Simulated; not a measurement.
Theory: DFT PBE, scalar-relativistic, plane waves, PAW. Cutoff 420 eV, Γ-centred 6×6×6 mesh (8-atom cell), Gaussian smearing of 0.02 eV, no spin polarisation.

Formation energies are uncorrected and refer to the elements' standard structures at the same level.

Q: Give a relaxed trial structure of a cubic narrow-gap semiconductor made of Cd, Se and Te, with a gap near 0.5 eV, a formation energy near −0.50 eV/atom and a density near 5.47 g/cm³, in a cell of 8 atoms. Its symmetry should be P-43m (No. 215).

A: Cd4Te3Se, space group P-43m (No. 215). Cd has 1 Se at 2.72 Å and 3 Te at 2.86 Å; Te is surrounded by 4 Cd at 2.86 Å; Se has 4 Cd at 2.72 Å.

```yaml
crystal:
  lattice:
    - [6.51514, 0.00000, 0.00000]
    - [0.00000, 6.51514, 0.00000]
    - [0.00000, 0.00000, 6.51514]
  atoms:
    - { symbol: Cd, position: [0.25871, 0.74129, 0.25871] }
    - { symbol: Cd, position: [0.25871, 0.25871, 0.74129] }
    - { symbol: Cd, position: [0.74129, 0.74129, 0.74129] }
    - { symbol: Cd, position: [0.74129, 0.25871, 0.25871] }
    - { symbol: Te, position: [0.50000, 0.00000, 0.00000] }
    - { symbol: Te, position: [0.00000, 0.00000, 0.50000] }
    - { symbol: Te, position: [0.00000, 0.50000, 0.00000] }
    - { symbol: Se, position: [0.50000, 0.50000, 0.50000] }
```

* Volume per atom: 34.57 Å³
* Density: 5.47 g/cm³
* Formation energy: −0.497 eV/atom
* Gap on the 6×6×6 mesh of the 8-atom cell: 0.48 eV

It was reached by relaxing an invented guess, and it needn't be the stable form of this composition. The answer needn't be unique; the calculation gave this one.

These runs have no spin–orbit coupling, which can matter for Te. Kohn–Sham gaps at this level usually fall short of measured ones. The missing spin–orbit coupling can work the other way here. The reference forms of Se and Te are held partly by dispersion forces, which this level lacks. Symmetry constrained the relaxation, so the result can be a saddle point.

Wall time of the runs with 8 atoms in the input, where recorded: PBE single point, 11 s; PBE cell relaxation (2 runs), 73 s to 1.8 min each. They ran on one thread of Intel Xeon Platinum 8488C (Sapphire Rapids). Launch command: `dft run input.yaml --threads 1 --pin off --max-ram 2560MiB --backend cpu --events-out ev --progress --plain --runs-dir out`. Each time covers all that its run computed. The hosts were shared with other jobs. The program was a development build.
